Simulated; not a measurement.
# Notes on RbCN

```
C N Rb
1.0
     2.90520    2.73637    0.00000
     2.90520   -2.73637    0.00000
    -0.30306    0.00000   -3.92070
C N Rb
1 1 1
Cartesian
  2.2828 0.0000 -2.4896
  3.2493 0.0000 -1.7878
  0.0000 0.0000 0.0000
```

The numbers come from plane-wave PAW DFT: r2SCAN, no spin polarisation, 500 eV, 7×7×7 Γ-centred k points, methfessel-paxton occupations (width 0.1156 eV). Nothing was relaxed.

**Electronic structure.** The gap is 5.12 eV, indirect (the least direct gap found is 6.05 eV).
**Stress.** The pressure is -1.0 GPa (compression positive), so with the atoms held at these fractions the cell would first shrink; the forces are large, so a full relaxation may end otherwise. The principal stresses -4.9, 1.0, 1.1 GPa differ, so its shape would change too.
**Formation energy.** -0.32 eV an atom against the elements' usual phases (free molecules for gases, crystals otherwise, with no correction for O₂ or N₂), so it is bound against them; other compounds may still compete. Relaxing would lower it.
**Forces.** The largest is on C1: 2.82 eV/Å, components (2.18, 0.00, 1.79). It makes 4° with the line to a nearest neighbour, N2 at 1.19 Å, pointing towards it.

Origin: a known structure type with other elements, at an estimated volume, so it need not be a known compound. Caveats: atoms or cell far from equilibrium.

The run behind this (3 atoms in its input) took 53 s of wall time on one thread (processor not recorded). The program was a development build.
